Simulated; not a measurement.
Method: DFT PBE, scalar-relativistic, plane waves, PAW. All cells share a 420 eV cutoff and Γ-centred k meshes spaced at most about 0.3 Å⁻¹ (2π included). No spin polarisation.

Energies over the elements count from the elements' standard structures at the same level, with no fitted energy shifts.

Temperature and zero-point effects are left out. Kohn–Sham gaps at this level usually fall short of measured ones. The reference forms of S and Se are held partly by dispersion forces, which this level lacks.

The competitors are the elements and 6 reference phases of this chemical system (from databases or known types: Cd2S, Cd2SeS, CdS, CdS2, CdSe, CdSe2), relaxed at the same level; other known phases may be missing.

Problem. Propose a crystal containing Cd, Se and S that lies within 0.1 eV/atom of the hull of database phases or under it, with a gap near 0.6 eV.

Solution. Cd4Se3S, space group P3m1 (No. 156), at -0.633 eV/atom against the elements, with a gap of 0.59 eV on its mesh. Around Cd on its first site lie 3 S at 2.61 Å and 1 Se at 2.69 Å; Cd on its second site has 4 Se at 2.67–2.68 Å; Se on its first site has 4 Cd at 2.67–2.69 Å; S has 4 Cd at 2.57–2.61 Å; 4 more sites not described.

```cif
data_structure
_symmetry_space_group_name_H-M 'P3m1'
_symmetry_Int_Tables_number 156
_cell_length_a 4.3349
_cell_length_b 4.3349
_cell_length_c 14.1542
_cell_angle_alpha 90.000
_cell_angle_beta 90.000
_cell_angle_gamma 120.000
_cell_volume 230.34
loop_
_atom_site_label
_atom_site_type_symbol
_atom_site_symmetry_multiplicity
_atom_site_Wyckoff_symbol
_atom_site_fract_x
_atom_site_fract_y
_atom_site_fract_z
_atom_site_occupancy
Cd1 Cd 1 c 0.66667 0.33333 0.99217 1
Cd2 Cd 1 c 0.66667 0.33333 0.50239 1
Cd3 Cd 1 a 0.00000 0.00000 0.24737 1
Cd4 Cd 1 a 0.00000 0.00000 0.75754 1
Se1 Se 1 c 0.66667 0.33333 0.18220 1
Se2 Se 1 c 0.66667 0.33333 0.69206 1
Se3 Se 1 a 0.00000 0.00000 0.43708 1
S1 S 1 a 0.00000 0.00000 0.93919 1
```

The lowest competing mixture:

```json
{"phase": "CdS", "space group": "P6_3mc (No. 186)", "source": "COD", "share of atoms": "0.2500", "ΔE_f (eV/atom)": "-0.660"}
{"phase": "CdSe", "space group": "F-43m (No. 216)", "source": "Materials Project", "share of atoms": "0.7500", "ΔE_f (eV/atom)": "-0.633"}
```

The candidate lies 7 meV/atom above it (6 meV/atom from unrounded values). The candidate matches no cell in the subsets of the Crystallography Open Database and the Materials Project at hand. That margin is within the range where metastable phases are often made. Whether it is a true minimum wasn't tested by phonons. Other answers may fit too; this one was computed.
